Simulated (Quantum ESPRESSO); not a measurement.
# CaO (Lime): zone-centre phonons, part 4 of 5

Which modes does CaO (Lime) have at the zone centre?

Quantum ESPRESSO 7.5; DFT PBE, scalar-relativistic, plane waves, GBRV ultrasoft pseudopotentials.

So far. Step 6 (Zone-centre analysis): The rule moves no optical mode by more than 0.1 cm⁻¹. Step 8 (Modes along a direction of q (1 0 0)): The field moves one mode, from 256 to 538 cm⁻¹; the others stay.

**10. Zone-centre response, volume × 0.94**

It starts from a fresh copy of the ground state of step 9.

Input file ph.in:

```
phonons
&INPUTPH
  prefix = 'x'
  outdir = './tmp'
  fildyn = 's.dyn'
  tr2_ph = 1.0d-18
  epsil  = .true.
/
0.000000000000 0.000000000000 0.000000000000
```

Launch:

```
$ OMP_NUM_THREADS=1 mpirun -n 4 ph.x -nk 4 -in ph.in > ph.out
```

The log of the run:

```text
[banners, grids, parts of the stress and lines that vanish by symmetry left out]
[banner, memory and clock lines left out]
Program PHONON v.7.5

     ./tmp/x.save/

     IMPORTANT: XC functional enforced from input :
     Exchange-correlation= PBE
                           (   1   4   3   4   0   0   0)
     Any further DFT definition will be discarded
     Please, verify this is what you really want

     G-vector sticks info

     Check: negative core charge=   -0.000002
     Reading collected, re-writing distributed wavefunctions in ./tmp/

     Number and degeneracy of irreps per q-point
       N         xq(1)         xq(2)         xq(3)   N irreps
       1   0.000000000   0.000000000   0.000000000       2
        3   3

     Calculation of q =    0.0000000   0.0000000   0.0000000

     phonons

     bravais-lattice index     =            2
     lattice parameter (alat)  =       8.9444  a.u.
     unit-cell volume          =     178.8904 (a.u.)^3
     number of atoms/cell      =            2
     number of atomic types    =            2
     kinetic-energy cut-off    =      55.0000  Ry
     charge density cut-off    =     440.0000  Ry
     convergence threshold     =      1.0E-18
     beta                      =       0.7000
     number of iterations used =            4
     Exchange-correlation= PBE
                           (   1   4   3   4   0   0   0)

     celldm(1)=    8.94435  celldm(2)=    0.00000  celldm(3)=    0.00000
     celldm(4)=    0.00000  celldm(5)=    0.00000  celldm(6)=    0.00000

     crystal axes: (cart. coord. in units of alat)
               a(1) = ( -0.5000  0.0000  0.5000 )
               a(2) = (  0.0000  0.5000  0.5000 )
               a(3) = ( -0.5000  0.5000  0.0000 )

     reciprocal axes: (cart. coord. in units 2 pi/alat)
               b(1) = ( -1.0000 -1.0000  1.0000 )
               b(2) = (  1.0000  1.0000  1.0000 )
               b(3) = ( -1.0000  1.0000 -1.0000 )

     Atoms inside the unit cell:

     Cartesian axes

     site n.  atom      mass           positions (alat units)
        1  Ca     40.0780   tau(    1) = (    0.00000    0.00000    0.00000  )
        2  O      15.9990   tau(    2) = (   -0.50000    0.50000    0.50000  )

     Computing dynamical matrix for
                    q = (   0.0000000   0.0000000   0.0000000 )

     49 Sym.Ops. (with q -> -q+G )

     G cutoff =  891.6430  (  27941 G-vectors)     FFT grid: ( 45, 45, 45)
     G cutoff =  445.8215  (   9841 G-vectors)  smooth grid: ( 30, 30, 30)
     number of k points=    29
                       cart. coord. in units 2pi/alat
        k(    1) = (   0.0000000   0.0000000   0.0000000), wk =   0.0039062
        k(    2) = (  -0.1250000   0.1250000  -0.1250000), wk =   0.0312500
        k(    3) = (  -0.2500000   0.2500000  -0.2500000), wk =   0.0312500
        [... further k-points left out ...]

     PseudoPot. # 1 for Ca read from file:
     ./pseudo/Ca.upf
     Pseudo is Ultrasoft + core correction, Zval = 10.0
     Using radial grid of  845 points,  6 beta functions with:
                l(1) =   0
                l(2) =   0
                l(3) =   1
                l(4) =   1
                l(5) =   2
                l(6) =   2
     Q(r) pseudized with  8 coefficients,  rinner =    1.500   1.500   1.500
                                                       1.500   1.500

     PseudoPot. # 2 for O  read from file:
     ./pseudo/O.upf
     Pseudo is Ultrasoft + core correction, Zval =  6.0
     Using radial grid of  737 points,  5 beta functions with:
                l(1) =   0
                l(2) =   0
                l(3) =   1
                l(4) =   1
                l(5) =   2
     Q(r) pseudized with  8 coefficients,  rinner =    0.900   0.900   0.900
                                                       0.900   0.900

     Mode symmetry, O_h (m-3m)  point group:

     Electric field:
     Dielectric constant
     Born effective charges as d Force / d E

     Atomic displacements:
     There are    2 irreducible representations

     Representation     1      3 modes -  To be done

     Representation     2      3 modes -  To be done

     Alpha used in Ewald sum =   2.8000

     Electric Fields Calculation

      iter #   1   av.it.:   5.6
      thresh= 1.000E-02 alpha_mix =  0.700 |ddv_scf|^2 =  1.390E-08

      iter #   2   av.it.:  10.9
      thresh= 1.179E-05 alpha_mix =  0.700 |ddv_scf|^2 =  1.382E-09

      iter #   3   av.it.:  10.6
      thresh= 3.718E-06 alpha_mix =  0.700 |ddv_scf|^2 =  1.524E-10

      iter #   4   av.it.:  10.3
      thresh= 1.235E-06 alpha_mix =  0.700 |ddv_scf|^2 =  3.902E-12

      iter #   5   av.it.:   9.7
      thresh= 1.975E-07 alpha_mix =  0.700 |ddv_scf|^2 =  2.996E-14

      iter #   6   av.it.:  10.6
      thresh= 1.731E-08 alpha_mix =  0.700 |ddv_scf|^2 =  2.248E-16

      iter #   7   av.it.:  10.1
      thresh= 1.499E-09 alpha_mix =  0.700 |ddv_scf|^2 =  1.895E-17

      iter #   8   av.it.:  10.5
      thresh= 4.353E-10 alpha_mix =  0.700 |ddv_scf|^2 =  6.749E-20

     End of electric fields calculation

          Dielectric constant in cartesian axis

          (       3.803043003       0.000000000       0.000000000 )
          (       0.000000000       3.803043003      -0.000000000 )
          (       0.000000000      -0.000000000       3.803043003 )

          Effective charges (d Force / dE) in cartesian axis without acoustic sum rule applied (asr)

           atom    1  Ca    Mean Z*:        2.37299
      Ex  (        2.37299       -0.00000       -0.00000 )
      Ey  (       -0.00000        2.37299        0.00000 )
      Ez  (       -0.00000        0.00000        2.37299 )
           atom    2  O     Mean Z*:       -2.37171
      Ex  (       -2.37171        0.00000        0.00000 )
      Ey  (        0.00000       -2.37171       -0.00000 )
      Ez  (        0.00000       -0.00000       -2.37171 )

          Effective charges Sum: Mean:        0.00128
              0.00128        0.00000       -0.00000
             -0.00000        0.00128       -0.00000
             -0.00000        0.00000        0.00128

          Effective charges (d Force / dE) in cartesian axis with asr applied:
           atom    1  Ca    Mean Z*:        2.37235
      E*x (        2.37235       -0.00000       -0.00000 )
      E*y (       -0.00000        2.37235        0.00000 )
      E*z (       -0.00000        0.00000        2.37235 )
           atom    2  O     Mean Z*:       -2.37235
      E*x (       -2.37235        0.00000        0.00000 )
      E*y (        0.00000       -2.37235       -0.00000 )
      E*z (        0.00000       -0.00000       -2.37235 )

     Representation #   1 modes #   1   2   3

     Self-consistent Calculation

      iter #   1   av.it.:   5.9
      thresh= 1.000E-02 alpha_mix =  0.700 |ddv_scf|^2 =  5.222E-07

      iter #   2   av.it.:  10.8
      thresh= 7.227E-05 alpha_mix =  0.700 |ddv_scf|^2 =  7.531E-09

      iter #   3   av.it.:  11.2
      thresh= 8.678E-06 alpha_mix =  0.700 |ddv_scf|^2 =  2.634E-10

      iter #   4   av.it.:  11.1
      thresh= 1.623E-06 alpha_mix =  0.700 |ddv_scf|^2 =  3.797E-12

      iter #   5   av.it.:  10.5
      thresh= 1.948E-07 alpha_mix =  0.700 |ddv_scf|^2 =  1.169E-14

      iter #   6   av.it.:  11.0
      thresh= 1.081E-08 alpha_mix =  0.700 |ddv_scf|^2 =  2.432E-16

[...]
End of self-consistent calculation

     Convergence has been achieved

     Representation #   2 modes #   4   5   6

     Self-consistent Calculation

[...]
iter #   2   av.it.:  11.0
      thresh= 9.672E-05 alpha_mix =  0.700 |ddv_scf|^2 =  8.756E-08

      iter #   3   av.it.:  11.1
      thresh= 2.959E-05 alpha_mix =  0.700 |ddv_scf|^2 =  6.124E-10

      iter #   4   av.it.:  10.7
      thresh= 2.475E-06 alpha_mix =  0.700 |ddv_scf|^2 =  1.278E-12

      iter #   5   av.it.:  10.6
      thresh= 1.131E-07 alpha_mix =  0.700 |ddv_scf|^2 =  2.411E-14

      iter #   6   av.it.:  10.5
      thresh= 1.553E-08 alpha_mix =  0.700 |ddv_scf|^2 =  5.535E-16

      iter #   7   av.it.:  10.9
      thresh= 2.353E-09 alpha_mix =  0.700 |ddv_scf|^2 =  8.328E-18

      iter #   8   av.it.:  11.0
      thresh= 2.886E-10 alpha_mix =  0.700 |ddv_scf|^2 =  2.031E-19

     End of self-consistent calculation

     Convergence has been achieved

     Number of q in the star =    1
     List of q in the star:
          1   0.000000000   0.000000000   0.000000000

          Dielectric constant in cartesian axis

          (       3.803043003       0.000000000       0.000000000 )
          (       0.000000000       3.803043003      -0.000000000 )
          (       0.000000000      -0.000000000       3.803043003 )

          Effective charges (d Force / dE) in cartesian axis without acoustic sum rule applied (asr)

           atom    1  Ca    Mean Z*:        2.37299
      Ex  (        2.37299       -0.00000       -0.00000 )
      Ey  (       -0.00000        2.37299        0.00000 )
      Ez  (       -0.00000        0.00000        2.37299 )
           atom    2  O     Mean Z*:       -2.37171
      Ex  (       -2.37171        0.00000        0.00000 )
      Ey  (        0.00000       -2.37171       -0.00000 )
      Ez  (        0.00000       -0.00000       -2.37171 )

          Effective charges Sum: Mean:        0.00128
              0.00128        0.00000       -0.00000
             -0.00000        0.00128       -0.00000
             -0.00000        0.00000        0.00128

          Effective charges (d Force / dE) in cartesian axis with asr applied:
           atom    1  Ca    Mean Z*:        2.37235
      E*x (        2.37235       -0.00000       -0.00000 )
      E*y (       -0.00000        2.37235        0.00000 )
      E*z (       -0.00000        0.00000        2.37235 )
           atom    2  O     Mean Z*:       -2.37235
      E*x (       -2.37235        0.00000        0.00000 )
      E*y (        0.00000       -2.37235       -0.00000 )
      E*z (        0.00000       -0.00000       -2.37235 )

     Diagonalizing the dynamical matrix

     q = (    0.000000000   0.000000000   0.000000000 )

 **************************************************************************
     freq (    1) =      -0.005401 [THz] =      -0.180152 [cm-1]
     freq (    2) =      -0.005401 [THz] =      -0.180152 [cm-1]
     freq (    3) =      -0.005401 [THz] =      -0.180152 [cm-1]
     freq (    4) =       8.996005 [THz] =     300.074441 [cm-1]
     freq (    5) =       8.996005 [THz] =     300.074441 [cm-1]
     freq (    6) =       8.996005 [THz] =     300.074441 [cm-1]
 **************************************************************************

     Mode symmetry, O_h (m-3m)  point group:

     freq (   1-   3) =         -0.2  [cm-1]   --> T_1u G_15  G_4- I
     freq (   4-   6) =        300.1  [cm-1]   --> T_1u G_15  G_4- I
```

Wall time 58 s (4 MPI ranks of Arm Neoverse V1, shared host); 3.8 min of CPU time.

Read from the output:

```yaml
miss_of_the_charge_sum_rule: 0.001280 e
largest_acoustic_frequency_at_the_zone_centre_before_the_sum_rule: -0.18 cm⁻¹
highest_optical_zone_centre_mode_no_lo_to_term: 300.1 cm⁻¹
lowest_optical_zone_centre_mode: 300.1 cm⁻¹
mean_high_frequency_dielectric_constant: 3.803
largest_born_charge_in_size_third_of_the_trace: 2.373 e
```

Born charge (rows field, columns displacement), before the sum rule (e), principal values of the symmetric part by kind of site:

```tsv
atom	atoms with these values	low	middle	high	mean
Ca1	1	2.37	2.37	2.37	2.37
O2	1	-2.37	-2.37	-2.37	-2.37
```

In full for Ca1:

```
2.37 0.00 0.00
0.00 2.37 0.00
0.00 0.00 2.37
```

High-frequency dielectric tensor:

```
3.80 0.00 0.00
0.00 3.80 0.00
0.00 0.00 3.80
```

The highest optical mode without the LO-TO term lies at 300.1 cm⁻¹.

**11. Self-consistent run for the response, volume × 0.97**

Input file scf.in:

```
&CONTROL
  calculation = 'scf'
  prefix      = 'x'
  outdir      = './tmp'
  pseudo_dir  = './pseudo'
  tprnfor     = .true.
  tstress     = .true.
/
&SYSTEM
  ibrav       = 2
  celldm(1)   = 9.03851299
  nat         = 2
  ntyp        = 2
  ecutwfc     = 55.0
  ecutrho     = 440.0
  occupations = 'fixed'
  nbnd        = 10
/
&ELECTRONS
  conv_thr         = 1.0d-12
  mixing_beta      = 0.7
  electron_maxstep = 100
/
ATOMIC_SPECIES
 Ca     40.0780  Ca.upf
 O      15.9990  O.upf
ATOMIC_POSITIONS crystal
 Ca     0.000000000   0.000000000   0.000000000
 O      0.500000000   0.500000000   0.500000000
K_POINTS automatic
 8 8 8 0 0 0
```

Launch:

```
$ OMP_NUM_THREADS=1 mpirun -n 4 pw.x -nk 4 -in scf.in > scf.out
```

The log of the run:

```text
[banners, grids, parts of the stress and lines that vanish by symmetry left out]
[banner, memory and clock lines left out]
Program PWSCF v.7.5

[...]
kinetic-energy cutoff     =      55.0000  Ry
     charge density cutoff     =     440.0000  Ry
     scf convergence threshold =      1.0E-12
[...]
Exchange-correlation= SLA  PW   PBE  PBE
                           (   1   4   3   4   0   0   0)
[...]
48 Sym. Ops., with inversion, found
[...]
number of k points=    29
[...]
End of self-consistent calculation
[...]
highest occupied, lowest unoccupied level (ev):     7.9455   11.6032
!    total energy              =    -107.51369812 Ry
[...]
convergence has been achieved in  14 iterations
[...]
atom    1 type  1   force =     0.00000000   -0.00000000    0.00000000
     atom    2 type  2   force =     0.00000000    0.00000000   -0.00000000
     Total force =     0.000000     Total SCF correction =     0.000000
[...]
total   stress  (Ry/bohr**3)                   (kbar)     P=       33.36
[...]
XML data file, charge density, pseudopotentials, collected wavefunctions
```

The job ended after 4.8 s (4 MPI ranks; 19 s of CPU time).

Numbers from this step:

```yaml
volume_per_atom: 13.68 Å³
pressure: 3.336 GPa
gap_on_the_k_mesh: 3.658 eV
```

**12. Zone-centre response, volume × 0.97**

It starts from a fresh copy of the ground state of step 11.

ph.in is that of step 10.

Launch:

```
$ OMP_NUM_THREADS=1 mpirun -n 4 ph.x -nk 4 -in ph.in > ph.out
```

The log of the run:

```text
[banners, grids, parts of the stress and lines that vanish by symmetry left out]
[banner, memory and clock lines left out]
Program PHONON v.7.5

[...]
Exchange-correlation= PBE
                           (   1   4   3   4   0   0   0)
[...]
kinetic-energy cut-off    =      55.0000  Ry
     charge density cut-off    =     440.0000  Ry
     convergence threshold     =      1.0E-18
[...]
Exchange-correlation= PBE
                           (   1   4   3   4   0   0   0)
[...]
q = (   0.0000000   0.0000000   0.0000000 )
     49 Sym.Ops. (with q -> -q+G )
     G cutoff =  910.5146  (  28763 G-vectors)     FFT grid: ( 45, 45, 45)
     G cutoff =  455.2573  (  10081 G-vectors)  smooth grid: ( 32, 32, 32)
     number of k points=    29
[...]
Mode symmetry, O_h (m-3m)  point group:
[...]
Dielectric constant
[...]
End of electric fields calculation
          Dielectric constant in cartesian axis
[...]
Ey  (       -0.00000        2.36188        0.00000 )
      Ez  (        0.00000        0.00000        2.36188 )
           atom    2  O     Mean Z*:       -2.36055
      Ex  (       -2.36055       -0.00000       -0.00000 )
      Ey  (       -0.00000       -2.36055        0.00000 )
      Ez  (       -0.00000        0.00000       -2.36055 )
          Effective charges Sum: Mean:        0.00133
[...]
Effective charges (d Force / dE) in cartesian axis with asr applied:
           atom    1  Ca    Mean Z*:        2.36122
[...]
atom    2  O     Mean Z*:       -2.36122
[...]
q = (    0.000000000   0.000000000   0.000000000 )
[...]
freq (    1) =       0.023772 [THz] =       0.792945 [cm-1]
     freq (    2) =       0.023772 [THz] =       0.792945 [cm-1]
     freq (    3) =       0.023772 [THz] =       0.792945 [cm-1]
     freq (    4) =       8.324123 [THz] =     277.662869 [cm-1]
     freq (    5) =       8.324123 [THz] =     277.662869 [cm-1]
     freq (    6) =       8.324123 [THz] =     277.662869 [cm-1]
[...]
Mode symmetry, O_h (m-3m)  point group:
     freq (   1-   3) =          0.8  [cm-1]   --> T_1u G_15  G_4- I
     freq (   4-   6) =        277.7  [cm-1]   --> T_1u G_15  G_4- I
```

Elapsed: 54 s, on 4 MPI ranks.

Numbers from this step:

- miss of the charge sum rule: 0.001330 e
- largest acoustic frequency at the zone centre before the sum rule: 0.79 cm⁻¹
- highest optical zone-centre mode (no LO-TO term): 277.7 cm⁻¹
- lowest optical zone-centre mode: 277.7 cm⁻¹
- mean high-frequency dielectric constant: 3.788
- largest Born charge in size (third of the trace): 2.362 e

Born charge (rows field, columns displacement), before the sum rule (e), principal values of the symmetric part by kind of site:

```tsv
atom	atoms with these values	low	middle	high	mean
Ca1	1	2.36	2.36	2.36	2.36
O2	1	-2.36	-2.36	-2.36	-2.36
```

In full for Ca1:

```
2.36 0.00 0.00
0.00 2.36 0.00
0.00 0.00 2.36
```

The highest optical mode without the LO-TO term lies at 277.7 cm⁻¹, -22.4 from the run before.

**13. Self-consistent run for the response, volume × 1.03**

scf.in: that of step 11 with these lines changed.

```diff
@@ -10,3 +10,3 @@
   ibrav       = 2
-  celldm(1)   = 9.03851299
+  celldm(1)   = 9.22115842
   nat         = 2
```

Launch:

```
$ OMP_NUM_THREADS=1 mpirun -n 4 pw.x -nk 4 -in scf.in > scf.out
```

The log of the run:

```text
[banners, grids, parts of the stress and lines that vanish by symmetry left out]
[banner, memory and clock lines left out]
Program PWSCF v.7.5

[...]
kinetic-energy cutoff     =      55.0000  Ry
     charge density cutoff     =     440.0000  Ry
     scf convergence threshold =      1.0E-12
[...]
Exchange-correlation= SLA  PW   PBE  PBE
                           (   1   4   3   4   0   0   0)
[...]
48 Sym. Ops., with inversion, found
[...]
number of k points=    29
[...]
End of self-consistent calculation
[...]
highest occupied, lowest unoccupied level (ev):     7.2887   10.9565
!    total energy              =    -107.51377955 Ry
[...]
convergence has been achieved in  16 iterations
[...]
atom    1 type  1   force =     0.00000000    0.00000000    0.00000000
     atom    2 type  2   force =     0.00000000    0.00000000    0.00000000
     Total force =     0.000000     Total SCF correction =     0.000000
[...]
total   stress  (Ry/bohr**3)                   (kbar)     P=      -30.17
[...]
XML data file, charge density, pseudopotentials, collected wavefunctions
```

Elapsed: 4.9 s, on 4 MPI ranks; 19 s of CPU time.

Numbers from this step:

```
volume per atom   : 14.52 Å³
pressure          : -3.017 GPa
gap on the k-mesh : 3.668 eV
```

**14. Zone-centre response, volume × 1.03**

It starts from a fresh copy of the ground state of step 13.

ph.in is that of step 12.

Launch:

```
$ OMP_NUM_THREADS=1 mpirun -n 4 ph.x -nk 4 -in ph.in > ph.out
```

The log of the run:

```text
[banners, grids, parts of the stress and lines that vanish by symmetry left out]
[banner, memory and clock lines left out]
Program PHONON v.7.5

[...]
Exchange-correlation= PBE
                           (   1   4   3   4   0   0   0)
[...]
kinetic-energy cut-off    =      55.0000  Ry
     charge density cut-off    =     440.0000  Ry
     convergence threshold     =      1.0E-18
[...]
Exchange-correlation= PBE
                           (   1   4   3   4   0   0   0)
[...]
q = (   0.0000000   0.0000000   0.0000000 )
     49 Sym.Ops. (with q -> -q+G )
     G cutoff =  947.6848  (  30587 G-vectors)     FFT grid: ( 45, 45, 45)
     G cutoff =  473.8424  (  10849 G-vectors)  smooth grid: ( 32, 32, 32)
     number of k points=    29
[...]
Mode symmetry, O_h (m-3m)  point group:
[...]
Dielectric constant
[...]
End of electric fields calculation
          Dielectric constant in cartesian axis
[...]
Ey  (       -0.00000        2.34460        0.00000 )
      Ez  (       -0.00000        0.00000        2.34460 )
           atom    2  O     Mean Z*:       -2.34321
      Ex  (       -2.34321       -0.00000       -0.00000 )
      Ey  (       -0.00000       -2.34321        0.00000 )
      Ez  (        0.00000        0.00000       -2.34321 )
          Effective charges Sum: Mean:        0.00139
[...]
Effective charges (d Force / dE) in cartesian axis with asr applied:
           atom    1  Ca    Mean Z*:        2.34391
[...]
atom    2  O     Mean Z*:       -2.34391
[...]
q = (    0.000000000   0.000000000   0.000000000 )
[...]
freq (    1) =       0.052966 [THz] =       1.766746 [cm-1]
     freq (    2) =       0.052966 [THz] =       1.766746 [cm-1]
     freq (    3) =       0.052966 [THz] =       1.766746 [cm-1]
     freq (    4) =       7.026028 [THz] =     234.363066 [cm-1]
     freq (    5) =       7.026028 [THz] =     234.363066 [cm-1]
     freq (    6) =       7.026028 [THz] =     234.363066 [cm-1]
[...]
Mode symmetry, O_h (m-3m)  point group:
     freq (   1-   3) =          1.8  [cm-1]   --> T_1u G_15  G_4- I
     freq (   4-   6) =        234.4  [cm-1]   --> T_1u G_15  G_4- I
```

Wall time 53 s (4 MPI ranks).

This step gave:

| Quantity | Value |
| --- | --- |
| miss of the charge sum rule | 0.001390 e |
| largest acoustic frequency at the zone centre before the sum rule | 1.77 cm⁻¹ |
| highest optical zone-centre mode (no LO-TO term) | 234.4 cm⁻¹ |
| lowest optical zone-centre mode | 234.4 cm⁻¹ |
| mean high-frequency dielectric constant | 3.769 |
| largest Born charge in size (third of the trace) | 2.345 e |

Born charge (rows field, columns displacement), before the sum rule (e), principal values of the symmetric part by kind of site:

```tsv
atom	atoms with these values	low	middle	high	mean
Ca1	1	2.34	2.34	2.34	2.34
O2	1	-2.34	-2.34	-2.34	-2.34
```

In full for O2:

```
-2.34  0.00  0.00
 0.00 -2.34  0.00
 0.00  0.00 -2.34
```

The highest optical mode without the LO-TO term lies at 234.4 cm⁻¹, -43.3 from the run before.

[end of part 4 of 5]

[Host names and launcher messages were left out of these logs when they were recorded.]

[Logs are printed without paths, hosts, clocks, repeated set-up lines and the standing remarks that a program may print on its own settings, such as how far it seeks lower states.]

[Hosts, paths, dates, database ids (printed as entryN), source tags and the programs' standing remarks are cut or masked in the printed files.]
